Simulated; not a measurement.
Set up this calculation, as the native input.

* Task: relaxation of cell and atoms
* Functional: PBE
* Dispersion: D3(BJ)
* Potentials or basis: built-in PAW
* Cutoff: 420 eV (not typed: the program's choice for these potentials)
* k mesh: 9 × 9 × 9
* Occupations: fermi-dirac, width 0.05 eV
* Spin: no spin polarisation

Crystal: PtS.

```xyz
2
Lattice="0.0000 2.6676 2.6676 2.6676 0.0000 2.6676 2.6676 2.6676 0.0000" Properties=species:S:1:pos:R:3 pbc="T T T"
Pt    2.6676    2.6676    2.6676
S     0.0000    0.0000    0.0000
```

The cell comes from a database or a generator and needn't be the stable form of this composition.

These files were run (other wordings do the same):

input.yaml

```yaml
crystal:
  lattice:
    - [0.0, 2.66755018, 2.66755018]
    - [2.66755018, 0.0, 2.66755018]
    - [2.66755018, 2.66755018, 0.0]
  atoms:
    - { symbol: Pt, position: [0.5, 0.5, 0.5] }
    - { symbol: S, position: [0.0, 0.0, 0.0] }
hamiltonian:
  xc: pbe
  pseudopotentials: { kind: paw }
  dispersion: d3bj
kpoints:
  mp_grid: { grid: [9, 9, 9] }
scf:
  occupations: { method: fermi_dirac, width: 0.05 }
output:
  forces: true
  stress: true
  eigenvalues: true
relax:
  f_tol: 0.01
  max_steps: 40
  cell: { stress_tol: 0.05 }
```

Potentials or basis: built-in PAW.

Run with:

```console
$ dft run input.yaml --threads 2 --pin off --max-ram 5632MiB --backend cpu --events-out ev --progress --plain --runs-dir out
```

It gave:

- Relaxed volume: 15.55 Å³/atom
- Relaxed cell: a = 3.530 Å, b = 3.530 Å, c = 3.530 Å, α = 60.00°, β = 60.00°, γ = 60.00°
- Space group after relaxing (to 0.05 Å): Fm-3m (No. 225)
- Energy gained by relaxing: 262.5 meV/atom
- Ionic steps: 6
- Pressure after relaxing: 0.0 GPa
- Band gap on the k mesh: none (metal or under the smearing width)

Caveat: the volume moved by over 15 %; the plane-wave basis is chosen anew once the cell has moved, so the energies of steps on either side of that aren't comparable; pairwise dispersion overbinds metals, which lowers pressure and volume.

Wall time 4.9 s on 2 threads of Arm Neoverse V1, on a shared host, peak memory 0.31 GiB.
